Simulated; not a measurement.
# Ga2AsP: the cost of one run

Program: an electronic-structure code. Level of theory: DFT PBE, scalar-relativistic, plane waves, PAW. These are calculated values, not measurements.

### 1 Starting point

The structure is tetragonal, space group P-4m2 (No. 115). Conventional cell: a = 3.855 Å, b = 3.855 Å, c = 5.451 Å, α = 90.00°, β = 90.00°, γ = 90.00°. Ga (site symmetry 2mm) has 2 P at 2.36 Å and 2 As at 2.36 Å as nearest neighbours. Around P (site symmetry -4m2) lie 4 Ga at 2.36 Å. Around As (site symmetry -4m2) lie 4 Ga at 2.36 Å.

As a file:

```xyz
4
Lattice="3.8547 0.0000 0.0000 0.0000 3.8547 0.0000 0.0000 0.0000 5.4514" Properties=species:S:1:pos:R:3 pbc="T T T"
Ga    1.9274    0.0000    4.0886
Ga    0.0000    1.9274    1.3629
P     1.9274    1.9274    0.0000
As    0.0000    0.0000    2.7257
```

The start is an ordering of an alloy on its end members' structure types: elements ordered on the sites of the GaP type, As/P on P (P-4m2, No. 115).

### 2 A first look at the guess

File input.yaml:

```yaml
crystal:
  lattice:
    - [3.85472602, 0.0, 0.0]
    - [0.0, 3.85472602, 0.0]
    - [0.0, 0.0, 5.45140582]
  atoms:
    - { symbol: Ga, position: [0.5, 0.0, 0.75] }
    - { symbol: Ga, position: [0.0, 0.5, 0.25] }
    - { symbol: P, position: [0.5, 0.5, 0.0] }
    - { symbol: As, position: [0.0, 0.0, 0.5] }
basis:
  ecutwfc: 420
kpoints:
  mp_grid: { grid: [4, 4, 4] }
hamiltonian:
  xc: pbe
scf:
  occupations: { method: gaussian, width: 0.1 }
  lower_state_search: "off"
output:
  forces: true
  stress: true
  eigenvalues: true
```

The run is started by

```
$ dft run input.yaml --threads 1 --pin off --max-ram 2560MiB --backend cpu --events-out ev --progress --plain --runs-dir out
```

Q: Estimate wall time and peak memory on 1 thread of AMD EPYC 7R43 (Zen 3), shared host.

About 4.5 s, with a peak of 0.38 GiB.
